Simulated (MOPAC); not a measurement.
# LiF at PM7: moving one setting at a time, part 2 of 2

Which settings matter? One reference run, then one change at a time; some changes are unwise on purpose.

MOPAC 23.2.5. Earlier steps stand in the parts before.

### 6 Change: method = AM1

Input file run.mop:

```
AM1 1SCF GRADIENTS AUX(PRECISION=6) THREADS=1
crystal as a cluster of 4x4x1 conventional cells

Li 0.000000 1 1.781727 1 8.200000 1
F 1.543021 1 0.890864 1 8.200000 1
Li -1.543021 1 4.454318 1 8.200000 1
F -0.000000 1 3.563454 1 8.200000 1
Li -3.086042 1 7.126909 1 8.200000 1
F -1.543021 1 6.236045 1 8.200000 1
Li -4.629063 1 9.799499 1 8.200000 1
F -3.086042 1 8.908636 1 8.200000 1
Li 3.086042 1 1.781727 1 8.200000 1
F 4.629063 1 0.890864 1 8.200000 1
Li 1.543021 1 4.454318 1 8.200000 1
F 3.086042 1 3.563454 1 8.200000 1
Li 0.000000 1 7.126909 1 8.200000 1
F 1.543021 1 6.236045 1 8.200000 1
Li -1.543021 1 9.799499 1 8.200000 1
F -0.000000 1 8.908636 1 8.200000 1
Li 6.172084 1 1.781727 1 8.200000 1
F 7.715105 1 0.890864 1 8.200000 1
Li 4.629063 1 4.454318 1 8.200000 1
F 6.172084 1 3.563454 1 8.200000 1
Li 3.086042 1 7.126909 1 8.200000 1
F 4.629063 1 6.236045 1 8.200000 1
Li 1.543021 1 9.799499 1 8.200000 1
F 3.086042 1 8.908636 1 8.200000 1
Li 9.258126 1 1.781727 1 8.200000 1
F 10.801147 1 0.890864 1 8.200000 1
Li 7.715105 1 4.454318 1 8.200000 1
F 9.258126 1 3.563454 1 8.200000 1
Li 6.172084 1 7.126909 1 8.200000 1
F 7.715105 1 6.236045 1 8.200000 1
Li 4.629063 1 9.799499 1 8.200000 1
F 6.172084 1 8.908636 1 8.200000 1
Tv 12.344168 1 0.000000 1 0.000000 1
Tv -6.172084 1 10.690363 1 0.000000 1
```

Launch:

```
$ mopac run.mop
```

The program printed, cut to the lines that bear on the results:

```text
[...]
           Empirical Formula: Li16 F16  =    32 atoms
[...]
     SCF FIELD WAS ACHIEVED
[...]
                                                       MOPAC v23.2.5 Linux
          FINAL HEAT OF FORMATION =      -2487.13045 KCAL/MOL =  -10406.15382 KJ/MOL
          GRADIENT NORM           =        103.22332          =       18.24748 PER ATOM
          IONIZATION POTENTIAL    =         11.177487 EV
          HOMO LUMO ENERGIES (EV) =        -11.177  6.230
          NO. OF FILLED LEVELS    =         64
          MOLECULAR WEIGHT        =        415.0144         POINT GROUP:  C2v
          SCF CALCULATIONS        =          1
          WALL-CLOCK TIME         =      0.203 SECONDS
          COMPUTATION TIME        =      0.210 SECONDS
[...]
              NET ATOMIC CHARGES AND DIPOLE CONTRIBUTIONS
  ATOM NO.   TYPE          CHARGE      No. of ELECS.   s-Pop       p-Pop
    1         Li           0.330942        0.6691     0.19036     0.47870
    2          F          -0.330942        7.3309     1.76099     5.56996
    3         Li           0.330942        0.6691     0.19036     0.47870
    4          F          -0.330941        7.3309     1.76099     5.56995
    5         Li           0.330942        0.6691     0.19036     0.47870
    6          F          -0.330942        7.3309     1.76099     5.56996
    7         Li           0.330942        0.6691     0.19036     0.47870
    8          F          -0.330942        7.3309     1.76099     5.56996
    9         Li           0.330942        0.6691     0.19036     0.47870
   10          F          -0.330942        7.3309     1.76099     5.56996
   11         Li           0.330942        0.6691     0.19036     0.47870
   12          F          -0.330942        7.3309     1.76099     5.56995
[...]
 * JOB ENDED NORMALLY *
[...]
```

Wall time 0.28 s (1 thread of Arm Neoverse N1, shared host); peak memory 0.014 GiB.

Totals of another method or basis aren't compared here.

### 7 Change: SCFCRT = 1e-2

Changes to run.mop since step 6:

```diff
@@ -1,2 +1,2 @@
-AM1 1SCF GRADIENTS AUX(PRECISION=6) THREADS=1
+PM7 1SCF SCFCRT=1.D-2 GRADIENTS AUX(PRECISION=6) THREADS=1
 crystal as a cluster of 4x4x1 conventional cells
```

Launch:

```
$ mopac run.mop
```

The program printed, cut to the lines that bear on the results:

```text
[...]
           Empirical Formula: Li16 F16  =    32 atoms
[...]
     SCF FIELD WAS ACHIEVED
[...]
                                                       MOPAC v23.2.5 Linux
          FINAL HEAT OF FORMATION =      -2146.90534 KCAL/MOL =   -8982.65193 KJ/MOL
          GRADIENT NORM           =         68.72342          =       12.14870 PER ATOM
          IONIZATION POTENTIAL    =         11.999459 EV
          HOMO LUMO ENERGIES (EV) =        -11.999  1.856
          NO. OF FILLED LEVELS    =         64
          MOLECULAR WEIGHT        =        415.0144         POINT GROUP:  C2v
          SCF CALCULATIONS        =          1
          WALL-CLOCK TIME         =      0.172 SECONDS
          COMPUTATION TIME        =      0.169 SECONDS
[...]
              NET ATOMIC CHARGES AND DIPOLE CONTRIBUTIONS
  ATOM NO.   TYPE          CHARGE      No. of ELECS.   s-Pop       p-Pop
    1         Li           0.901783        0.0982     0.09780     0.00042
    2          F          -0.901783        7.9018     1.96278     5.93900
    3         Li           0.901783        0.0982     0.09780     0.00042
    4          F          -0.901783        7.9018     1.96278     5.93900
    5         Li           0.901784        0.0982     0.09780     0.00042
    6          F          -0.901783        7.9018     1.96278     5.93900
    7         Li           0.901784        0.0982     0.09780     0.00042
    8          F          -0.901783        7.9018     1.96278     5.93900
    9         Li           0.901783        0.0982     0.09780     0.00042
   10          F          -0.901783        7.9018     1.96278     5.93900
   11         Li           0.901783        0.0982     0.09780     0.00042
   12          F          -0.901783        7.9018     1.96278     5.93900
[...]
 * JOB ENDED NORMALLY *
[...]
```

Wall time 0.25 s (1 thread of Arm Neoverse N1, shared host); peak memory 0.014 GiB.

Against the reference run the gap moves by 0.00 eV and the energy by 0.0 meV/atom.

### 8 Change: cluster = 1x1x1

Input file run.mop:

```
PM7 1SCF GRADIENTS AUX(PRECISION=6) THREADS=1
crystal as a cluster of 1x1x1 conventional cells

Li 0.000000 1 1.781727 1 8.200000 1
F 1.543021 1 0.890864 1 8.200000 1
Tv 3.086042 1 0.000000 1 0.000000 1
Tv -1.543021 1 2.672591 1 0.000000 1
```

Launch:

```
$ mopac run.mop
```

The program printed, cut to the lines that bear on the results:

```text
[...]
           Empirical Formula: Li F  =     2 atoms
[...]
     SCF FIELD WAS ACHIEVED
[...]
                                                       MOPAC v23.2.5 Linux
          FINAL HEAT OF FORMATION =       -218.94961 KCAL/MOL =    -916.08517 KJ/MOL
          GRADIENT NORM           =        696.32263          =       492.37446 PER ATOM
          IONIZATION POTENTIAL    =         13.054380 EV
          HOMO LUMO ENERGIES (EV) =        -13.054  1.694
          NO. OF FILLED LEVELS    =          4
          MOLECULAR WEIGHT        =         25.9384         POINT GROUP:  C*v
          SCF CALCULATIONS        =          1
          WALL-CLOCK TIME         =      0.016 SECONDS
          COMPUTATION TIME        =      0.017 SECONDS
[...]
                             CARTESIAN COORDINATES
   1   Li        0.000000000     1.781727000     8.200000000
   2    F        1.543021000     0.890864000     8.200000000
           Empirical Formula: Li F  =     2 atoms
[...]
              NET ATOMIC CHARGES AND DIPOLE CONTRIBUTIONS
  ATOM NO.   TYPE          CHARGE      No. of ELECS.   s-Pop       p-Pop
    1         Li           0.815922        0.1841     0.18373     0.00035
    2          F          -0.815922        7.8159     1.81656     5.99936
[...]
 * JOB ENDED NORMALLY *
[...]
```

Run time: 0.08 s. Hardware: 1 thread of Arm Neoverse N1, shared host; peak memory 0.014 GiB.

Against the reference run the gap moves by +0.89 eV and the energy by -1837.9 meV/atom. One cell at the zone centre alone can't describe the crystal.

### 9 Change: cluster = 5x5x1

Input file run.mop:

```
PM7 1SCF GRADIENTS AUX(PRECISION=6) THREADS=1
crystal as a cluster of 5x5x1 conventional cells

Li 0.000000 1 1.781727 1 8.200000 1
F 1.543021 1 0.890864 1 8.200000 1
Li -1.543021 1 4.454318 1 8.200000 1
F -0.000000 1 3.563454 1 8.200000 1
Li -3.086042 1 7.126909 1 8.200000 1
F -1.543021 1 6.236045 1 8.200000 1
Li -4.629063 1 9.799499 1 8.200000 1
F -3.086042 1 8.908636 1 8.200000 1
Li -6.172084 1 12.472090 1 8.200000 1
F -4.629063 1 11.581227 1 8.200000 1
Li 3.086042 1 1.781727 1 8.200000 1
F 4.629063 1 0.890864 1 8.200000 1
Li 1.543021 1 4.454318 1 8.200000 1
F 3.086042 1 3.563454 1 8.200000 1
Li 0.000000 1 7.126909 1 8.200000 1
F 1.543021 1 6.236045 1 8.200000 1
Li -1.543021 1 9.799499 1 8.200000 1
F -0.000000 1 8.908636 1 8.200000 1
Li -3.086042 1 12.472090 1 8.200000 1
F -1.543021 1 11.581227 1 8.200000 1
Li 6.172084 1 1.781727 1 8.200000 1
F 7.715105 1 0.890864 1 8.200000 1
Li 4.629063 1 4.454318 1 8.200000 1
F 6.172084 1 3.563454 1 8.200000 1
Li 3.086042 1 7.126909 1 8.200000 1
F 4.629063 1 6.236045 1 8.200000 1
Li 1.543021 1 9.799499 1 8.200000 1
F 3.086042 1 8.908636 1 8.200000 1
Li -0.000000 1 12.472090 1 8.200000 1
F 1.543021 1 11.581227 1 8.200000 1
Li 9.258126 1 1.781727 1 8.200000 1
F 10.801147 1 0.890864 1 8.200000 1
Li 7.715105 1 4.454318 1 8.200000 1
F 9.258126 1 3.563454 1 8.200000 1
Li 6.172084 1 7.126909 1 8.200000 1
F 7.715105 1 6.236045 1 8.200000 1
Li 4.629063 1 9.799499 1 8.200000 1
F 6.172084 1 8.908636 1 8.200000 1
Li 3.086042 1 12.472090 1 8.200000 1
F 4.629063 1 11.581227 1 8.200000 1
Li 12.344168 1 1.781727 1 8.200000 1
F 13.887189 1 0.890864 1 8.200000 1
Li 10.801147 1 4.454318 1 8.200000 1
F 12.344168 1 3.563454 1 8.200000 1
Li 9.258126 1 7.126909 1 8.200000 1
F 10.801147 1 6.236045 1 8.200000 1
Li 7.715105 1 9.799499 1 8.200000 1
F 9.258126 1 8.908636 1 8.200000 1
Li 6.172084 1 12.472090 1 8.200000 1
F 7.715105 1 11.581227 1 8.200000 1
Tv 15.430210 1 0.000000 1 0.000000 1
Tv -7.715105 1 13.362954 1 0.000000 1
```

Launch:

```
$ mopac run.mop
```

The program printed, cut to the lines that bear on the results:

```text
[...]
           Empirical Formula: Li25 F25  =    50 atoms
[...]
     SCF FIELD WAS ACHIEVED
[...]
                                                       MOPAC v23.2.5 Linux
          FINAL HEAT OF FORMATION =      -3354.92353 KCAL/MOL =  -14037.00007 KJ/MOL
          GRADIENT NORM           =         85.92454          =       12.15157 PER ATOM
          IONIZATION POTENTIAL    =         11.995515 EV
          HOMO LUMO ENERGIES (EV) =        -11.996  1.850
          NO. OF FILLED LEVELS    =        100
          MOLECULAR WEIGHT        =        648.4600         POINT GROUP:  C2v
          SCF CALCULATIONS        =          1
          WALL-CLOCK TIME         =      0.344 SECONDS
          COMPUTATION TIME        =      0.343 SECONDS
[...]
              NET ATOMIC CHARGES AND DIPOLE CONTRIBUTIONS
  ATOM NO.   TYPE          CHARGE      No. of ELECS.   s-Pop       p-Pop
    1         Li           0.901547        0.0985     0.09804     0.00042
    2          F          -0.901547        7.9015     1.96290     5.93864
    3         Li           0.901547        0.0985     0.09804     0.00042
    4          F          -0.901547        7.9015     1.96290     5.93864
    5         Li           0.901547        0.0985     0.09804     0.00042
    6          F          -0.901547        7.9015     1.96290     5.93864
    7         Li           0.901547        0.0985     0.09804     0.00042
    8          F          -0.901547        7.9015     1.96290     5.93864
    9         Li           0.901547        0.0985     0.09804     0.00042
   10          F          -0.901547        7.9015     1.96290     5.93864
   11         Li           0.901547        0.0985     0.09804     0.00042
   12          F          -0.901547        7.9015     1.96290     5.93864
[...]
 * JOB ENDED NORMALLY *
[...]
```

Wall time 0.43 s (1 thread of Arm Neoverse N1, shared host); peak memory 0.015 GiB.

Against the reference run the gap moves by -0.01 eV and the energy by -0.3 meV/atom. Another cluster folds other k-points onto the zone centre, and changes which images the real-space sums reach.

### 10 Results

The summary covers parts 1 to 2.

| change | ends | gap (eV) | energy (meV/atom) | pressure (GPa) | time |
| --- | --- | --- | --- | --- | --- |
| none | converged | 13.86 | 0 | – | 0.25 s |
| method = PM6-ORG | refused | – | – | – | 0.07 s |
| method = PM3 | converged | +0.88 | – | – | 0.27 s |
| method = PM6-D3H4 | converged | +2.23 | – | – | 0.27 s |
| method = AM1 | converged | +3.55 | – | – | 0.28 s |
| SCFCRT = 1e-2 | converged | 0.00 | 0.0 | – | 0.25 s |
| cluster = 1x1x1 | converged | +0.89 | -1837.9 | – | 0.08 s |
| cluster = 5x5x1 | converged | -0.01 | -0.3 | – | 0.43 s |

The first row holds values, the others changes from it. Keys are the program's: temperature in eV (tblite) or K (CP2K), cutoffs in Ry, CUTOFP in Å. Among the numerical settings, cluster = 1x1x1 moves the energy most (-1837.9 meV/atom). 1 of the 7 changes gave no result. The changed runs test settings; they are no properties of the crystal.
